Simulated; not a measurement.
ZrB2 in the AlB2-type structure

The computed numbers are results of PBE with spin–orbit coupling (two-component spinors) in a plane-wave PAW code at 420 eV, 12×12×10 k-mesh, Gaussian smearing of 0.05 eV; PAW files: the program's generated set soft_2.

```yaml
crystal:
  lattice:
    - [3.17122, 0.00000, 0.00000]
    - [-1.58561, 2.74636, 0.00000]
    - [0.00000, 0.00000, 3.54193]
  atoms:
    - { symbol: Zr, position: [0.00000, 0.00000, 0.00000] }
    - { symbol: B, position: [0.33333, 0.66667, 0.50000] }
    - { symbol: B, position: [0.66667, 0.33333, 0.50000] }
```

The start was a prototype's sites filled with these elements; the Crystallography Open Database holds the compound in this structure.

The cell has space group P6/mmm (read at 0.01 Å). In it the stress is -0.06, -0.06, 0.09, 0.00, 0.00, 0.00 GPa, so the shape isn't fully relaxed, and the largest force component 0.000 eV/Å. Each change below starts from this cell, without further relaxation. Stress is in GPa, positive in compression, in the order xx, yy, zz, yz, xz, xy; energies are counted from the cell above and are free energies with the smearing's entropy, which match forces and stress in a metal.

**Question.** What happens when atom 2 (B) is moved by 0.20 Å along y?

**Answer.** The energy changes by 330.7 meV per cell, and the force on it along the shift is -3.554 eV/Å (−F/u = 17.77 eV/Å²). Stress: 4.29, 6.98, 0.65, 0.00, 0.00, 0.00.
```
atom  Fx (eV/Å)      Fy     Fz
 Zr1      0.000   1.125  0.000
  B2      0.000  -3.554  0.000
  B3      0.000   2.429  0.000
```
In a harmonic crystal the energy would rise by −½F·u = ½ × 17.77 × 0.20² eV = 355.4 meV, close to the run's value; the rest is anharmonic or numerical.

**Question.** What stress follows from an engineering strain of -1 % in yy, atoms carried along?

**Answer.** 0.48, 5.73, 1.38, 0.00, 0.00, 0.00 GPa; the energy changes by 5.4 meV per cell.
```tsv
atom	Fx (eV/Å)	Fy	Fz
Zr1	0.000	0.000	0.000
B2	0.000	0.019	0.000
B3	0.000	-0.019	0.000
```
The change of the stress over the strain gives a clamped-atom stiffness of about 579 GPa for this component, a secant value that lies under the elastic constant in tension and over it in compression, by several per cent for each per cent of strain.
In a harmonic crystal the energy would rise by V(½Cε² − σ₀ε), with σ₀ the stress of the unstrained cell, = 5.5 meV, which matches.

Run times: 3 timed runs behind this (inputs of 3 atoms) took 11 to 29 s of wall time each, on 4 threads of Arm Neoverse V1. Launch command: `dft run input.yaml --threads 4 --pin off --max-ram 7168MiB --backend cpu --events-out ev --progress --plain --runs-dir out`. The hosts were shared with other jobs. The program was a development build.
